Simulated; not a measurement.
**Sb started on a Ti site next to H started in the widest void in rutile TiO2, 73 atoms, charge 0**

All numbers come from an electronic-structure code (PAW, plane waves, no spin–orbit coupling) at the single k point (¼, ¼, ¼) without its symmetry partners. The atoms were relaxed with PBEsol in a fixed cell; other functionals are single points on those atoms unless said otherwise. The valence top and gap of the host come from its small cell on a dense mesh, with the band extrema sought between the mesh points, lined up by the mean potential, PBEsol gap 1.87 eV, r²SCAN gap 2.24 eV.

Cell: a = 9.183 Å, b = 9.183 Å, c = 8.817 Å, α = 90.00°, β = 90.00°, γ = 90.00°.

Nearest atoms after relaxation, from the placed atom (for vacancies from the middle of the vacant sites): O at 1.98 Å, O at 1.98 Å, O at 1.98 Å, O at 1.99 Å, O at 2.00 Å, O at 2.00 Å, Ti at 3.02 Å, Ti at 3.02 Å.

Chemical potentials μ are those of reference phases of the elements at zero temperature by the same functional (the usual solids, diamond for C, grey Sn, and the molecules H2, N2, O2, F2, Cl2, Br2 and S8).

| functional | E(defect) − E(host) − Σ nμ + q·E_VBM (eV) | monopole (eV) | alignment (eV) | formation energy at E_F = VBM (eV) | moment (μB) | wall time, shared host |
| --- | --- | --- | --- | --- | --- | --- |
| PBEsol | 5.97 | 0.00 | 0.00 | 5.97 | 0.3 (absolute 1.8) | 18 s on NVIDIA GB200 (relaxation) |

**Question.** Estimate the formation energy and moment that r²SCAN gives on these atoms.

**Answer.** 6.61 eV at E_F = VBM, moment 2.0 μB.

r²SCAN one-electron levels near the gap (the ten most localised at most), from the host's valence top:

| level (eV) | spin | filling | atoms sharing it | element of the atom with most weight |
| --- | --- | --- | --- | --- |
| -0.17 | up | 1.00 | 48.4 | spread |
| -0.15 | down | 1.00 | 48.4 | spread |
| 2.42 | down | 1.00 | 7.5 | Ti |
| 2.48 | down | 0.99 | 20.6 | Ti |

All elements are taken at their own reference at once; growth conditions shift these energies, within the limits that competing phases set.

One k point and a cell of this size can leave errors of several tenths of an eV in such numbers.
